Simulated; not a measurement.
# CdAu: relaxing cell and atoms, part 2 of 2

The start is CdAu, a known structure type filled with other elements, at an estimated volume. Where does it settle when we relax cell and atoms, and what is it like there?

DFT, PBE, no spin polarisation, plane waves, PAW. Relaxing cell and atoms. Earlier steps stand in the parts before.

## 7. Summary of results

This closing draws on all 2 parts.

```
                                                 quantity                                                                       value
                                                    moves                                                                           5
                                            energy gained                                                             1185.4 meV/atom
                                             largest move                                                                 0.54 Å (Cd)
                     space group (0.01 Å), before / after                                                         P4_2/ncm / P4_2/ncm
                                                     cell  a = 3.841 Å, b = 3.841 Å, c = 12.786 Å, α = 90.00°, β = 90.00°, γ = 90.00°
                                                   volume                                                      23.58 Å³/atom (+8.5 %)
                                      pressure at the end                                                                   -0.02 GPa
           formation energy (elements from separate runs)                                                                0.04 eV/atom
                                                character                                                                       metal
density of states, mean within 0.25 eV of the Fermi level                                                         2.3 per eV per cell
                                            Bader charges                                                        Au -0.23, Cd +0.23 e
```

The volume grew by 8.5 %, and the largest move of an atom is 0.54 Å apart from the change of the cell; the energy fell by 1185.4 meV per atom. With 16 symmetry operations imposed, the end may be a saddle point towards distortions that break them. It is a metal; within 0.25 eV of the Fermi level the density of states averages 2.3 per eV per cell. Set against separate runs on the elements (Au fcc, Cd hcp), it forms at 0.04 eV per atom, so at this geometry it is not bound against them. By Bader's partition Cd gives up most (+0.23 e) and Au takes most (-0.23 e).

Timing: the run behind this (8 atoms in its input) needed 2.1 min (wall time) on 2 threads of Arm Neoverse V2. Command: `dft run input.yaml --threads 2 --pin off --max-ram 3584MiB --backend cpu --events-out ev --progress --plain --runs-dir out`. The host was shared, so the time is rough. The program was a development build.
